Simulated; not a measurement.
All numbers below come from an electronic-structure code, DFT PBE, scalar-relativistic, plane waves, PAW, and for the lanthanide a 4f-in-core norm-conserving potential. All cells share a 690 eV cutoff and Γ-centred k meshes spaced at most about 0.3 Å⁻¹ (about 0.25 or finer for metals, 2π included). No spin polarisation.

All energies are static (0 K, no zero-point motion).

Two relaxed structures of TbBe₂H₂:

1.

```
CELL_PARAMETERS angstrom
3.99875 0.00000 0.00000
-1.99938 3.46302 0.00000
0.00000 0.00000 3.57607
ATOMIC_POSITIONS crystal
Tb 0.00000 0.00000 0.50000
Be 0.33333 0.66667 0.00000
Be 0.66667 0.33333 0.00000
H 0.33333 0.66667 0.50000
H 0.66667 0.33333 0.50000
```

2.

```
CELL_PARAMETERS angstrom
3.82109 0.00000 0.00000
-1.91054 3.30916 0.00000
0.00000 0.00000 4.12012
ATOMIC_POSITIONS crystal
Tb 0.00000 0.00000 0.00000
Be 0.33333 0.66667 0.46479
Be 0.66667 0.33333 0.53521
H 0.33333 0.66667 0.10762
H 0.66667 0.33333 0.89238
```

**Question.** Which would you expect to be lower, and how large is the difference?

**Answer.** Cell 2 is lower, by 20 meV/atom. Cell 1 has space group P6/mmm (No. 191), 9.9 Å³/atom and no gap on its mesh; cell 2 has space group P-3m1 (No. 164), 10.4 Å³/atom and no gap. Counting H atoms around Be and Tb (those within 1.25 times the shortest such distance or 1.15 times the sum of covalent radii, 1.27 where that leaves under three), cell 1 has Tb 6, Be 2 and cell 2 has Tb 6, Be 1. The lower one is the more open, so pressure narrows the difference. In cell 1, Tb is surrounded by 6 H at 2.31 Å and 12 Be at 2.92 Å; Be is surrounded by 2 H at 1.79 Å, 3 Be at 2.31 Å, 6 Tb at 2.92 Å and 6 H at 2.92 Å; H is surrounded by 2 Be at 1.79 Å, 3 Tb at 2.31 Å and 3 H at 2.31 Å. In cell 2, around Tb lie 6 H at 2.25 Å, 6 Be at 2.92 Å and 6 Be at 3.12 Å; Be is surrounded by 1 H at 1.47 Å, 3 Be at 2.23 Å, 1 H at 2.65 Å, 3 H at 2.82 Å, 3 Tb at 2.92 Å and 3 Tb at 3.12 Å; H has 1 Be at 1.47 Å and 3 Tb at 2.25 Å. Both come from invented guesses.

The k mesh leaves some 4 meV/atom of noise in the energy of each metallic cell. With hydrogen, zero-point motion can shift such differences by 10 meV/atom or more. Cells relaxed within their symmetry can be saddle points.

The lanthanide is trivalent by construction, without f bands, f moments or other valences.
